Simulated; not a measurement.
## Ordered cells of (Ga,Sc)N on the wurtzite lattice

Small ordered supercells, each relaxed with r2SCAN in a plane-wave code; x is the share of Sc. They stand for particular orderings, not for the random alloy. No magnetic order and no zero-point or thermal terms; whether a cell exists isn't addressed.

- Sc3GaN4 (P-6m2, 8 atoms, coordination lost): space group P-6m2 (No. 187), hexagonal; a = 3.645 Å, c = 8.902 Å in the conventional setting, 12.81 Å³ an atom. Around Ga lie 5 N at 2.10–2.20 Å; around Sc lie 5 N at 2.10–2.26 Å; around Sc lie 5 N at 2.10–2.28 Å; around N lie 4 Sc at 2.10–2.26 Å and 1 Ga at 2.20 Å; around N lie 5 Sc at 2.10–2.28 Å; around N lie 3 Ga at 2.10 Å and 2 Sc at 2.17 Å.
- Sc3GaN4 (Pm, 8 atoms, coordination lost): the symmetry is Pm (No. 6, monoclinic); conventional cell a = 4.520 Å, b = 3.593 Å, c = 6.321 Å, β = 90.0°, 12.83 Å³ an atom. Around Ga lie 4 N at 2.01–2.07 Å; around Sc lie 5 N at 2.13–2.28 Å; around Sc lie 5 N at 2.07–2.31 Å; around Sc lie 5 N at 2.06–2.30 Å; around N lie 3 Sc at 2.06–2.07 Å and 1 Ga at 2.07 Å; around N lie 5 Sc at 2.11–2.28 Å; around N lie 2 Ga at 2.06 Å and 3 Sc at 2.17–2.31 Å; around N lie 1 Ga at 2.01 Å and 4 Sc at 2.13–2.30 Å.
- Sc3GaN4 (Cm, 8 atoms, coordination lost): the symmetry is Cm (No. 8, monoclinic); a = 11.146 Å, b = 3.553 Å, c = 6.324 Å, β = 124.5° in the conventional setting, 12.90 Å³ an atom. Ga is surrounded by 4 N at 1.94–2.13 Å; Sc is surrounded by 5 N at 2.06–2.30 Å; N is surrounded by 4 Sc at 2.10–2.26 Å and 1 Ga at 2.13 Å; N is surrounded by 1 Ga at 1.94 Å and 4 Sc at 2.11–2.42 Å; Sc is surrounded by 5 N at 2.11–2.26 Å; Sc is surrounded by 5 N at 2.07–2.42 Å; N is surrounded by 4 Sc at 2.06–2.11 Å; N is surrounded by 2 Ga at 2.05 Å and 3 Sc at 2.22–2.30 Å.

d is direct, i indirect.

| cell | x | volume (Å³/atom) | gap, r2SCAN (eV) | gap, PBE+SOC (eV) |
| --- | --- | --- | --- | --- |
| Sc3GaN4 (P-6m2, 8 atoms, coordination lost) | 0.750 | 12.81 | 1.74 i (Γ → K) | 1.35 i (Γ → K) |
| Sc3GaN4 (Pm, 8 atoms, coordination lost) | 0.750 | 12.83 | 1.52 i (Γ → Γ–Z (0.66)) | 1.16 i (Γ → Γ–Z (0.66)) |
| Sc3GaN4 (Cm, 8 atoms, coordination lost) | 0.750 | 12.90 | 1.75 i (Γ → (1/3, -0.336, 0.003)) | 1.38 i (Γ → (1/3, -0.336, 0.003)) |

Only the levels marked +SOC include spin-orbit coupling.

Where an edge lies off the special points, it is a point of the mesh or the k point where a search put PBE's edge or least direct gap, reused for the other functionals, whose own edges may lie a little apart.

Cost: 15 timed runs behind this (inputs of 8 atoms) needed 11 s to 2.6 min of wall time each (median 62 s), on 4 threads of Arm Neoverse V1 or Arm Neoverse V2. Among them: PBE band structure (3 runs), 11 to 20 s each; r2SCAN single point (3 runs), 16 to 32 s each; r2SCAN relaxation (3 runs), 75 to 88 s each; PBE relaxation (3 runs), 68 s to 2.6 min each. Launch command: `dft run input.yaml --threads 4 --pin off --max-ram 6451MiB --backend cpu --events-out ev --progress --plain --runs-dir out`. Each time covers all that its run computed. The hosts were shared, so the times are rough. The program was a development build.
